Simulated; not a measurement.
All numbers below come from DFT PBE, scalar-relativistic, plane waves, PAW. All cells share a 420 eV cutoff and Γ-centred k meshes spaced at most about 0.3 Å⁻¹ (2π included). No spin polarisation.

All energies are static (0 K, no zero-point motion).

Two forms of Be3Se2O were relaxed alike.

A.

```yaml
crystal:
  lattice:
    - [5.07348, -2.87002, 0.00000]
    - [5.07348, 2.87002, 0.00000]
    - [0.00000, 0.00000, 5.44198]
  atoms:
    - { symbol: Be, position: [0.83847, 0.42923, 0.91343] }
    - { symbol: Be, position: [0.57077, 0.16153, 0.91343] }
    - { symbol: Be, position: [0.10938, 0.89062, 0.82815] }
    - { symbol: Be, position: [0.42923, 0.83847, 0.41343] }
    - { symbol: Be, position: [0.16153, 0.57077, 0.41343] }
    - { symbol: Be, position: [0.89062, 0.10938, 0.32815] }
    - { symbol: Se, position: [0.83507, 0.48410, 0.50720] }
    - { symbol: Se, position: [0.48410, 0.83507, 0.00720] }
    - { symbol: Se, position: [0.16493, 0.51590, 0.00720] }
    - { symbol: Se, position: [0.51590, 0.16493, 0.50720] }
    - { symbol: O, position: [0.85338, 0.14661, 0.99979] }
    - { symbol: O, position: [0.14661, 0.85338, 0.49979] }
```

B.

```yaml
crystal:
  lattice:
    - [5.77369, 0.00000, 0.00000]
    - [-2.88684, 5.00016, 0.00000]
    - [0.00000, 0.00000, 5.40140]
  atoms:
    - { symbol: Be, position: [0.73138, 0.00000, 0.00000] }
    - { symbol: Be, position: [0.00000, 0.73138, 0.00000] }
    - { symbol: Be, position: [0.26862, 0.26862, 0.00000] }
    - { symbol: Se, position: [0.33333, 0.66667, 0.00000] }
    - { symbol: Se, position: [0.66667, 0.33333, 0.00000] }
    - { symbol: O, position: [0.00000, 0.00000, 0.00000] }
```

Task: Which form is favoured at zero pressure, and by what margin per atom?

Result: A is lower, by 42 meV/atom. A has Se and O ordered on wurtzite sites, space group Cmc2_1 (No. 36), 13.2 Å³/atom and a gap of 3.04 eV on its mesh; B has space group P-62m (No. 189), 26.0 Å³/atom and a gap of 2.88 eV. Counting O or Se atoms around Be (for each partner element, those within 1.25 times its shortest distance or 1.15 times the sum of covalent radii, where it is the nearest in units of that sum or under 1.3), A has Be 4 and B has Be 3. Both come from invented guesses. The lowest form computed isn't among them: it has space group P1 (No. 1), 27.2 Å³/atom and lies 26 meV/atom below the best shown.

Weakly bound directions are ill-defined at this level, which has no dispersion term (P-62m), and this can change margins and order among such cells. Kohn–Sham gaps at this level usually fall short of measured ones. Cells relaxed within their symmetry can be saddle points. Some structure types and database cells were kept out of the candidates from the start, so a known form may be missing.
